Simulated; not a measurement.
input.yaml

```yaml
crystal:
  lattice:
    - [3.431840708, 0.0, 0.0]
    - [-1.715920354, 2.9720612349, 0.0]
    - [0.0, 0.0, 5.3873756009]
  atoms:
    - { symbol: Hg, position: [0.3333333333, 0.6666666667, 0.25] }
    - { symbol: Hg, position: [0.6666666667, 0.3333333333, 0.75] }
hamiltonian:
  xc: pbe
  pseudopotentials:
    kind: paw
    paw:
      Hg: "pseudopotentials/Hg.paw"
basis:
  ecutwfc: 420
  fft_grid_basis: typed
kpoints:
  mp_grid: { grid: [11, 11, 7], shift: [0, 0, 0] }
magnetization:
  spin_polarized: false
scf:
  occupations: { method: fermi_dirac, width: 0.1 }
  lower_state_search: "off"
output:
  stress: true
```

Terminal output

```
Engine: dft, x86_64-unknown-linux-gnu
Pseudopotentials: kind: paw
Pseudopotential: Hg, paw, valence charge 20, recommended cutoff 420 eV (normal) 
Functional definition: PBE
  parameter kappa = 0.804
  parameter beta = 0.06672455060314922
  exchange = pbe_x(kappa = kappa, mu = beta*pi^2/3)
  correlation = pbe_c(beta = beta)
Crystal: 2 atoms, lattice volume = 54.949 Å³
Basis set: ecut = 420 eV, 1087 PW (Γ)
Bands: 24, of which v1, the nominal top of the filled ones, is band 20 counted from 1 (19 counted from 0)
Symmetry: 24 space group operations
Space group: P63/mmc (ITA 194), of the structure as read, at distance tolerance 3.8e-5 Å
k-points: 64 of 847
Non-local potential: Hg, projectors of the file, l = 0: 3, l = 1: 2, l = 2: 2, l = 3: 1
PAW form: soft (Blöchl's): semilocal exchange-correlation on the pseudo side does not see the compensation charge
PAW one-centre angular grid: Hg, 590 points (default); XC on 64 Gauss nodes
Initial density: superposition of atomic densities (neutral atoms: chi_scale 0, normalization atom), corrected by the library's trained network
Initial wavefunctions: pseudopotential atomic-orbital guess
Functional: x = pbe(κ = 0.804, μ = 0.2195149727645171), c = pbe(β = 0.06672455060314922)
SCF iter   1: F=—  HF=-27626.895309 eV  |F-HF|=—  |Δ(HF+E_count)|=         —  Δρ=1.86e-3  dr2=1.51e-3  ethr=1.77e-3  ⟨swp⟩=5.5  Hψ=5826  notcnv=0
SCF iter   2: F=—  HF=-27626.896448 eV  |F-HF|=—  |Δ(HF+E_count)|=   1.14e-3  Δρ=1.18e-3  dr2=7.35e-4  ethr=3.77e-6  ⟨swp⟩=2.1  Hψ=2780  notcnv=0
SCF iter   3: F=—  HF=-27626.896409 eV  |F-HF|=—  |Δ(HF+E_count)|=   3.84e-5  Δρ=3.13e-4  dr2=3.42e-5  ethr=1.84e-6  ⟨swp⟩=2.0  Hψ=2236  notcnv=0
SCF iter   4: F=—  HF=-27626.896438 eV  |F-HF|=—  |Δ(HF+E_count)|=   2.81e-5  Δρ=1.07e-4  dr2=8.90e-6  ethr=8.54e-8  ⟨swp⟩=2.0  Hψ=2674  notcnv=0
SCF iter   5: F=—  HF=-27626.896440 eV  |F-HF|=—  |Δ(HF+E_count)|=   2.30e-6  Δρ=2.90e-5  dr2=5.50e-7  ethr=2.22e-8  ⟨swp⟩=2.0  Hψ=2307  notcnv=0
SCF iter   6: F=-27626.896441 eV  HF=-27626.896441 eV  |F-HF|=5.27e-8  |Δ(HF+E_count)|=   6.95e-7  Δρ=8.30e-6  dr2=4.77e-8  ethr=2.50e-10  ⟨swp⟩=4.3  Hψ=5156  notcnv=0
SCF 1 converged in 6 iterations: F = -27626.896441 eV  dr2 = 4.77e-8
SCF converged after 6 iterations
Free energy (F): -27626.896441 eV
Harris-Foulkes:  -27626.896441 eV  (|F-HF|=5.27e-8)
Internal energy: -27626.884216 eV  (E = F + TS)
E sigma→0 (E₀):  -27626.890328 eV
Entropy (-TS):   -0.012225 eV (-6.112 meV/atom)
Fermi energy:    11.715479 eV
--- Per-component energies (eV) ---
  E_band       = -869.654065
  E_kinetic    = 1209.715304
  E_local      = -5464.264513  (includes V_loc(G=0)·N_el)
  E_nonlocal   = 145.333096
  E_hartree    = 2326.181965
  E_xc         = -441.019068
  E_vxc        = -524.594800  (∫ρ·V_xc dr)
  E_paw        = -19891.052259  (= ΣΔE_a)
  E_vpaw       = -888.216249  (= ΣTr[D̂ρ^β])
  E_aug_tail   = 0.001842  (compensation charges beyond the density's cutoff)
  E_ewald      = -5511.780582
  E_smearing   = -0.012225  (= −TS)
  E_closure    = -0.000000  (closes the sum)
  Σ components = -27626.896441   (vs F -27626.896441, Δ=0.00e0)
--- Stress (GPa, compression-positive) ---
        1.193146       0.000000       0.000000
        0.000000       1.193146       0.000000
        0.000000       0.000000       1.345683
  P = ⅓ Tr σ = 1.2440 GPa (12.440 kbar)
```

The PBE equation of state behind this (2 atoms in its input) took 3.9 s on one thread (processor not recorded). The program was a development build.
